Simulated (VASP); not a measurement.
# Eu: density of states

Eu, Im-3m (no. 229), 1 atom in the cell. PBEsol, DFT+U; PAW potentials Eu (PBE set).

What the run is for: density of states.

## Input

INCAR.step1:
```
SYSTEM = Eu
ALGO = Normal
EDIFF = 1E-6
ENCUT = 550
GGA = PS
GGA_COMPAT = .False.
ISMEAR = 1
ISPIN = 2
KPAR = 2
LASPH = .True.
LCHARG = .True.
LDAU = .True.
LDAUJ = 0
LDAUL = 3
LDAUTYPE = 2
LDAUU = 7
LMAXMIX = 6
LORBIT = 11
LREAL = .False.
LWAVE = .False.
MAGMOM = 7
NBANDS = 28
NELM = 200
PREC = Accurate
SIGMA = 0.1
```

INCAR.step2, as INCAR.step1 but for:
```
- ISMEAR = 1
- LCHARG = .True.
- SIGMA = 0.1
+ EMAX = 9.5057
+ EMIN = -15.4943
+ ICHARG = 11
+ ISMEAR = -5
+ LCHARG = .False.
+ NEDOS = 4001
```

KPOINTS.step1:
```
k-points
0
Gamma
  9 9 9
```

KPOINTS.step2:
```
Automatic mesh
0
Gamma
  25 25 25
  0 0 0
```

POSCAR:
```
Eu
1.0
   -2.3030000000      2.3030000000      2.3030000000
    2.3030000000     -2.3030000000      2.3030000000
    2.3030000000      2.3030000000     -2.3030000000
Eu
1
Direct
    0.0000000000      0.0000000000      0.0000000000
```

Commands (each step's output is kept before the next begins):
```
cat potpaw_PBE.64/Eu/POTCAR > POTCAR
cp INCAR.step1 INCAR
cp KPOINTS.step1 KPOINTS
mpirun -np 2 vasp_std > vasp.out
cp INCAR.step2 INCAR
cp KPOINTS.step2 KPOINTS
mpirun -np 2 vasp_std > vasp.out
```

## Result

- States at the Fermi level (1/eV/atom): 1.230
- Gap on the mesh (eV): 0.000
- Fermi level (eV): 1.525

VASP 6.6.1 took 221 s on 2 cores (Intel Xeon 6975P-C (Granite Rapids)), a shared host.
